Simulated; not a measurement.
# CaF₂ (Fm-3m) at 3 levels of theory

One geometry, relaxed with PBE; plane waves with PAW potentials, scalar-relativistic. No spin polarisation. Gaps are the least over mesh and band path; pressure is positive in compression, and isn't given for hybrids.

```cif
data_structure
_symmetry_space_group_name_H-M 'Fm-3m'
_symmetry_Int_Tables_number 225
_cell_length_a 5.5108
_cell_length_b 5.5108
_cell_length_c 5.5108
_cell_angle_alpha 90.000
_cell_angle_beta 90.000
_cell_angle_gamma 90.000
_cell_volume 167.36
loop_
_atom_site_label
_atom_site_type_symbol
_atom_site_symmetry_multiplicity
_atom_site_Wyckoff_symbol
_atom_site_fract_x
_atom_site_fract_y
_atom_site_fract_z
_atom_site_occupancy
Ca1 Ca 4 a 0.00000 0.00000 0.00000 1
F1 F 8 c 0.25000 0.75000 0.75000 1
```

```
level  cutoff (eV)  k mesh  gap (eV)  pressure (GPa)
  PBE          420   8×8×8      7.14             0.0
HSE06          420   6×6×6      9.20               -
  LDA          420   8×8×8      6.77            -8.2
```

It comes from a database structure that was distorted and then relaxed.

Wall time of the runs with 3 atoms in the input, where recorded: PBE cell relaxation, 4.5 s; LDA single point, 17 s; PBE single point, 18 s; HSE06 single point, 4.2 min. They ran on one thread of Intel Xeon at 2.7 GHz. Each time covers all that its run computed. The hosts were shared with other jobs. The program was a development build.
